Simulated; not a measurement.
## Trial structures of CuRu: starts and ends

These are results of an electronic-structure code, DFT PBE, scalar-relativistic, plane waves, PAW, not measurements. Settings: cutoff 420 eV, Γ-centred meshes spaced at most about 0.3 Å⁻¹, and about 0.25 Å⁻¹ or finer for metals (2π included), Gaussian smearing. Collinear spin in cells that started with moments and kept them past the coarse steps, no spin elsewhere.

Each guess was relaxed in cell and atoms at zero pressure, within the symmetry of its start. Temperature and zero-point effects are left out. Coordination counts all near atoms (those within 1.25 times the shortest distance at each site; a plus sign parts nearer from farther groups).

```json
{"guess": "1", "made from": "TmPd type", "start group": "Pm-3m", "V start (Å³/atom)": "13.7", "end group": "Pm-3m (caesium chloride)", "V end (Å³/atom)": "12.9", "coordination at the end": "Cu 8+6, Ru 8+6", "gap on mesh (eV)": "0", "largest moment (μB)": "0.0", "E over the lowest end (meV/atom)": "64"}
{"guess": "2", "made from": "CoSe type", "start group": "P6_3/mmc", "V start (Å³/atom)": "10.6", "end group": "P6_3/mmc (nickel arsenide)", "V end (Å³/atom)": "14.9", "coordination at the end": "Cu 8, Ru 6", "gap on mesh (eV)": "0", "largest moment (μB)": "1.1", "E over the lowest end (meV/atom)": "683"}
{"guess": "3", "made from": "FeSe type", "start group": "P4/nmm", "V start (Å³/atom)": "13.0", "end group": "P4/mmm (CuAu (L1_0))", "V end (Å³/atom)": "13.1", "coordination at the end": "Cu 12, Ru 12", "gap on mesh (eV)": "0", "largest moment (μB)": "0.0", "E over the lowest end (meV/atom)": "0"}
{"guess": "4", "made from": "random cell", "start group": "Fm-3m", "V start (Å³/atom)": "12.8", "end group": "?", "V end (Å³/atom)": "?", "coordination at the end": "?", "gap on mesh (eV)": "?", "largest moment (μB)": "?", "E over the lowest end (meV/atom)": "?"}
```

Guess 4 as it starts:

```yaml
crystal:
  lattice:
    - [0.00000, 2.34173, 2.34173]
    - [2.34173, 0.00000, 2.34173]
    - [2.34173, 2.34173, 0.00000]
  atoms:
    - { symbol: Cu, position: [0.50000, 0.50000, 0.50000] }
    - { symbol: Ru, position: [0.00000, 0.00000, 0.00000] }
```

Question: Predict the end of this guess and its energy over the lowest end.

Answer: It ends in the rock salt type, space group Fm-3m (No. 225), with a = 4.935 Å, 15.0 Å³/atom and no gap, with moments up to 1.3 μB. It lies 0.78 eV/atom over the lowest end, above guess 2 and so the highest of the set. Counting all near atoms, this end has Cu 6, Ru 6 and the lowest (guess 3) has Cu 12, Ru 12.

```cif
data_structure
_symmetry_space_group_name_H-M 'P 1'
_symmetry_Int_Tables_number 1
_cell_length_a 3.4897
_cell_length_b 3.4897
_cell_length_c 3.4897
_cell_angle_alpha 60.000
_cell_angle_beta 60.000
_cell_angle_gamma 60.000
_cell_volume 30.05
loop_
_atom_site_label
_atom_site_type_symbol
_atom_site_fract_x
_atom_site_fract_y
_atom_site_fract_z
_atom_site_occupancy
Cu1 Cu 0.50000 0.50000 0.50000 1
Ru1 Ru 0.00000 0.00000 0.00000 1
```

The zero of energy is the elements' standard structures at the same level; no fitted shifts are applied.

Question: Is the lowest end bound against the elements?

Answer: No: its formation energy is +0.38 eV/atom. A positive value: parting into the elements would lower its energy.

Another magnetic order may lie lower. Cells relaxed within their symmetry can be saddle points. A lower structure may well exist outside this small set. Some candidate types were left out of the draw beforehand, so a known form may be missing.

Timing: 4 of the runs behind this (PBE cell relaxation; inputs of 2 to 4 atoms) took 39 s to 2.9 min of wall time each, on one thread of Intel Xeon 6975P-C (Granite Rapids). Launch command: `dft run input.yaml --threads 1 --pin off --max-ram 2560MiB --backend cpu --events-out ev --progress --plain --runs-dir out`. The hosts were shared with other jobs. The program was a development build.
